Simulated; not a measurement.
A free-standing GeS-type puckered monolayer of PbS (it has left that coordination), relaxed with r2SCAN. The sheet's in-plane cell has a = 4.217 Å, b = 4.216 Å (γ = 90.0°), and its outermost atoms lie 2.86 Å apart along the normal. Around Pb lie 5 S at 2.66–3.00 Å; around S lie 5 Pb at 2.66–3.00 Å.

The axes x, y and z are those of this cell:
```
CELL_PARAMETERS angstrom
4.21695 0.00000 0.00000
0.00000 4.21588 0.00000
0.00000 0.00000 28.86704
ATOMIC_POSITIONS crystal
Pb 0.05112 0.00000 0.37867
S 0.54888 0.50000 0.37161
Pb 0.55112 0.50000 0.27952
S 0.04888 0.00000 0.28658
```
Two periodic directions, a and b.

Unstrained: PBE gives an indirect gap of 1.736 eV, from Γ–X (0.81 of the way from Γ) to Γ–Y (0.84 of the way from Γ); the least direct gap is 1.745 eV at Γ–Y (0.84 of the way from Γ). Least and direct gap differ so little that the kind isn't settled. The lowest empty level at Γ–X (0.81 of the way from Γ) lies only 15 meV higher, so the place of the conduction bottom isn't settled. The r2SCAN gap is indirect, 2.108 eV (Γ–X (0.81 of the way from Γ) to Γ–Y (0.84 of the way from Γ)), below the direct gap of 2.115 eV at Γ–Y (0.84 of the way from Γ). Least and direct gap differ so little that the kind isn't settled. The lowest empty level at Γ–X (0.81 of the way from Γ) lies only 16 meV higher, so the place of the conduction bottom isn't settled. The HSE06 gap is indirect, 2.363 eV (Γ–X (0.81 of the way from Γ) to Γ–Y (0.84 of the way from Γ)), below the direct gap of 2.369 eV at Γ–Y (0.84 of the way from Γ). Least and direct gap differ so little that the kind isn't settled. The lowest empty level at Γ–X (0.81 of the way from Γ) lies only 18 meV higher, so the place of the conduction bottom isn't settled. Meshes: PBE 6×6×1, r2SCAN 6×6×1, HSE06 4×4×1. Strains are changes of length per length, and xy shears are angles. After each strain the atoms were relaxed again with r2SCAN within the symmetry that the strain leaves, so tilts or polar shifts that break it weren't tested; points keep the names that they have in the unstrained zone. These are computed values for a spin-unpolarised cell that may be hypothetical; none is a measurement.

(1) Apply in-plane biaxial +2.5 %. How far does the gap move, against the unstrained cell?

(2) Apply uniaxial -5.0 % along y, other directions held. How far does the gap move, against the unstrained cell?

(3) Apply xy shear, engineering strain (angle) +1.5 %. How far does the gap move, against the unstrained cell?

(4) Estimate what uniaxial +0.5 % along x, other directions held does to the gap.

(5) Order the strained cells by their HSE06 gap, smallest first.
A. in-plane biaxial +2.5 %
B. uniaxial -5.0 % along y, other directions held
C. uniaxial +0.5 % along x, other directions held

## Answers

(1) PBE: the gap goes from 1.736 to 1.826 eV (+0.090 eV); the edges go from Γ–X (0.81) → Γ–Y (0.84) to Γ–X (0.80) → Γ–X (0.84). r2SCAN: the gap goes from 2.108 to 2.178 eV (+0.070 eV); the edges go from Γ–X (0.81) → Γ–Y (0.84) to Γ–X (0.80) → Γ–X (0.84). HSE06: the gap goes from 2.363 to 2.467 eV (+0.104 eV); the edges go from Γ–X (0.81) → Γ–Y (0.84) to Γ–X (0.80) → Γ–X (0.84). The r2SCAN energy rises by 9.1 meV an atom.

(2) PBE: the gap goes from 1.736 to 1.368 eV (-0.368 eV); the edges go from Γ–X (0.81) → Γ–Y (0.84) to Γ–X (0.80) → Γ. r2SCAN: the gap goes from 2.108 to 1.669 eV (-0.439 eV); the edges go from Γ–X (0.81) → Γ–Y (0.84) to Γ–X (0.80) → Γ. HSE06: the gap goes from 2.363 to 1.950 eV (-0.413 eV); the edges go from Γ–X (0.81) → Γ–Y (0.84) to Γ–X (0.80) → Γ. The r2SCAN energy rises by 18.4 meV an atom.

(3) PBE: the gap goes from 1.736 to 1.730 eV (-0.006 eV); the edges go from Γ–X (0.81) → Γ–Y (0.84) to (0.406, -0.003, 0) → (-0.003, 0.423, 0). r2SCAN: the gap goes from 2.108 to 2.102 eV (-0.006 eV); the edges go from Γ–X (0.81) → Γ–Y (0.84) to (0.406, -0.003, 0) → (-0.003, 0.423, 0). The r2SCAN energy rises by 1.1 meV an atom.

(4) PBE: the gap goes from 1.736 to 1.729 eV (-0.007 eV). r2SCAN: the gap goes from 2.108 to 2.099 eV (-0.009 eV). HSE06: the gap goes from 2.363 to 2.356 eV (-0.007 eV). The r2SCAN energy rises by 0.1 meV an atom.

(5) B (1.95 eV), C (2.36 eV), A (2.47 eV).

Spin-orbit coupling is left out; in compounds of Pb, Bi, Tl or Hg it can lower a gap by up to about 1 eV, split its edges or invert the bands.

Where an edge lies off the special points, it is a point of the mesh or the k point where a search put PBE's edge or least direct gap, reused for the other functionals, whose own edges may lie a little apart.

Coordinates of k points refer to the reciprocal vectors of the primitive cell of the runs.

The meshes of the hybrids are coarse, so their gaps aren't converged to the digits shown.

For some runs the program warns that the potential is rough where the density is thin, which bears on empty states near the vacuum.

Wall time of the runs with 4 atoms in the input: PBE single point (5 runs), 8.2 to 9.8 s each; r2SCAN single point (5 runs), 18 to 24 s each; HSE06 single point (4 runs), 6.1 to 7.3 min each. They ran on 4 threads of Arm Neoverse V1. Launch command: `dft run input.yaml --threads 4 --pin off --max-ram 5529MiB --backend cpu --events-out ev --progress --plain --runs-dir out`. The times give a sense of scale, and aren't a controlled comparison. The hosts were shared, so the times are rough. The program was a development build.
